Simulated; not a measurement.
The elements of this relaxed trial crystal are hidden behind letters.

```
lattice vectors (Å)
   3.1652    0.0000    0.0000
   0.0000    3.1652    0.0000
   0.0000    0.0000    9.4404
fractional positions
X 0.5000 0.5000 0.0000
Z 0.0000 0.0000 0.7283
Z 0.0000 0.0000 0.2717
Z 0.5000 0.5000 0.5000
Q 0.5000 0.0000 0.8437
Q 0.0000 0.5000 0.1563
Q 0.5000 0.0000 0.3856
Q 0.0000 0.5000 0.6144
```

Level of theory: DFT PBE, scalar-relativistic, plane waves, PAW. Settings of the last relaxation (8-atom cell): 420 eV, 12×12×4 k points, Gaussian smearing of 0.10 eV, no spin polarisation.

- Space group: P-4m2 (No. 115)
- Conventional cell: a = 3.165 Å, c = 9.440 Å
- Volume per atom: 11.82 Å³
- Density: 4.01 g/cm³
- Formation energy: −1.17 eV/atom
- Gap on the 12×12×4 mesh of the 8-atom cell: 0 eV (a metal)

Energies are uncorrected and count from the elements' standard states at the same level.

Task: X is a d-block element of period 5, Z is a p-block element of period 3 and Q is a p-block element of period 2. Which elements are they?

Result: X = Zr, Z = Al, Q = N, so the formula is ZrAl3N4. Density times volume gives a mean mass of 4.01 × 11.82/1.6605 = 28.5 u per atom, and this set has 28.5 u. Zr has 4 N at 2.16 Å and 4 Zr at 3.17 Å; around Al on a site of symmetry 2mm lie 4 N at 1.91–1.92 Å; N on its first site is surrounded by 2 Al at 1.92 Å and 2 Zr at 2.16 Å; 2 more sites not described. Other sets within the hints have nearly the same mass, so mass alone doesn't settle it; this one was computed.

The cell is a metal run without spin; a magnetic state may lie lower. A structure relaxed within its symmetry needn't be a true minimum.

Wall time of the runs with 8 atoms in the input, where recorded: PBE single point (2 runs), 11 to 33 s each; PBE cell relaxation (2 runs), 1.7 to 6 min each. They ran on one thread of Intel Xeon at 2.5 GHz (Skylake/Cascade Lake). Launch command: `dft run input.yaml --threads 1 --pin off --max-ram 2560MiB --backend cpu --events-out ev --progress --plain --runs-dir out`. The times give a sense of scale, and aren't a controlled comparison. The hosts were shared, so the times are rough. The program was a development build.
